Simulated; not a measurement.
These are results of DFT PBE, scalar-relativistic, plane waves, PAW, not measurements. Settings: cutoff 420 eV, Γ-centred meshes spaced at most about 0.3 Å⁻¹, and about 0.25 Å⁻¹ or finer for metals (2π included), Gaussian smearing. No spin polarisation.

All energies are static (0 K, no zero-point motion).

Two forms of Sc2Ta3O were relaxed alike.

A.

```cif
data_structure
_symmetry_space_group_name_H-M 'R-3m:H'
_symmetry_Int_Tables_number 166
_cell_length_a 5.9644
_cell_length_b 5.9644
_cell_length_c 9.9247
_cell_angle_alpha 90.000
_cell_angle_beta 90.000
_cell_angle_gamma 120.000
_cell_volume 305.76
loop_
_atom_site_label
_atom_site_type_symbol
_atom_site_symmetry_multiplicity
_atom_site_Wyckoff_symbol
_atom_site_fract_x
_atom_site_fract_y
_atom_site_fract_z
_atom_site_occupancy
Sc1 Sc 6 c 0.33333 0.66667 0.78487 1
Ta1 Ta 9 e 0.00000 0.50000 0.00000 1
O1 O 3 b 0.33333 0.66667 0.16667 1
```

B.

```cif
data_structure
_symmetry_space_group_name_H-M 'P-4m2'
_symmetry_Int_Tables_number 115
_cell_length_a 2.9823
_cell_length_b 2.9823
_cell_length_c 12.3676
_cell_angle_alpha 90.000
_cell_angle_beta 90.000
_cell_angle_gamma 90.000
_cell_volume 110.00
loop_
_atom_site_label
_atom_site_type_symbol
_atom_site_symmetry_multiplicity
_atom_site_Wyckoff_symbol
_atom_site_fract_x
_atom_site_fract_y
_atom_site_fract_z
_atom_site_occupancy
Sc1 Sc 2 g 0.50000 0.00000 0.76667 1
Ta1 Ta 2 g 0.50000 0.00000 0.40931 1
Ta2 Ta 1 a 0.00000 0.00000 0.00000 1
O1 O 1 b 0.50000 0.50000 0.00000 1
```

**Question.** Which form is favoured at zero pressure, and by what margin per atom?

**Answer.** B is lower, by 290 meV/atom. A has space group R-3m (No. 166), 17.0 Å³/atom and no gap on its mesh; B has space group P-4m2 (No. 115), 18.3 Å³/atom and no gap. Counting Sc or Ta atoms around O (for each partner element, those within 1.25 times its shortest distance or 1.15 times the sum of covalent radii, where it is the nearest in units of that sum or under 1.3), A has O 6 and B has O 4. The lower one is the more open, so pressure narrows the difference. In A, Sc is surrounded by 1 Sc at 2.35 Å, 3 Ta at 2.74 Å, 6 Ta at 3.20 Å, 3 O at 3.48 Å and 3 Sc at 3.58 Å; Ta has 2 O at 2.39 Å, 2 Sc at 2.74 Å, 4 Ta at 2.98 Å, 4 Sc at 3.20 Å and 4 Ta at 3.73 Å; O has 6 Ta at 2.39 Å. In B, Sc has 4 Sc at 2.98 Å, 4 Ta at 3.03 Å, 2 O at 3.25 Å and 2 Ta at 3.25 Å; Ta on a site of symmetry 2mm has 8 Ta at 2.98–3.08 Å and 4 Sc at 3.03 Å; around O lie 4 Ta at 2.11 Å, 4 O at 2.98 Å and 4 Sc at 3.25 Å; 1 more site not described. Both come from invented guesses.

Spin–orbit coupling, which can matter for Ta, is left out. A magnetic state wasn't ruled out in cells without spin, among them R-3m, P-4m2. Cells relaxed within their symmetry can be saddle points.
